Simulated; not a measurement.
The elements of this relaxed trial sheet are hidden behind letters. The sheet is periodic along a and b; c holds vacuum.

```
lattice vectors (Å)
   4.2348    0.0000    0.0000
  -2.1174    3.6675    0.0000
   0.0000    0.0000   31.3600
fractional positions
X 0.0000 0.0000 0.2518
X 0.6667 0.3333 0.3222
Z 0.6667 0.3333 0.2294
Z 0.0000 0.0000 0.3446
```

The calculation used an electronic-structure code, DFT PBE+D3(BJ), scalar-relativistic, plane waves, PAW. Settings of the last relaxation (4-atom cell): 420 eV, 12×12×1 k points, Gaussian smearing of 0.01 eV, no spin polarisation.

```
Layer group                                : p-3m1 (No. 72)
In-plane cell                              : a = 4.235 Å, b = 4.235 Å, γ = 120.0°
Area per atom                              : 3.88 Å²
Thickness between the outermost nuclei     : 3.61 Å
Energy over the elements                   : +0.162 eV/atom
Gap on the 12×12×1 mesh of the 4-atom cell : 0.29 eV
```

Energies are uncorrected and count from the elements' standard states at the same level.

Q: X is a p-block element of period 5 and Z is a p-block element of period 3. Which elements are they?

A: X = In, Z = P, so the formula is InP. In at height 0.70 Å has 4 P at 2.54–2.91 Å; P at height 0.00 Å has 4 In at 2.54–2.91 Å. Other elements may fit the hints; this set was computed.

Kohn–Sham gaps at this level usually fall short of measured ones. Symmetry constrained the relaxation, so the result can be a saddle point.

Wall time of the runs with 4 atoms in the input, where recorded: PBE+D3(BJ) single point, 15 s; PBE+D3(BJ) cell relaxation (2 runs), 2.4 to 3.6 min each. They ran on one thread of Intel Xeon at 2.5 GHz (Skylake/Cascade Lake). Launch command: `dft run input.yaml --threads 1 --pin off --max-ram 2560MiB --backend cpu --events-out ev --progress --plain --runs-dir out`. This isn't a like-for-like benchmark. The hosts were shared, and the program was a development build.
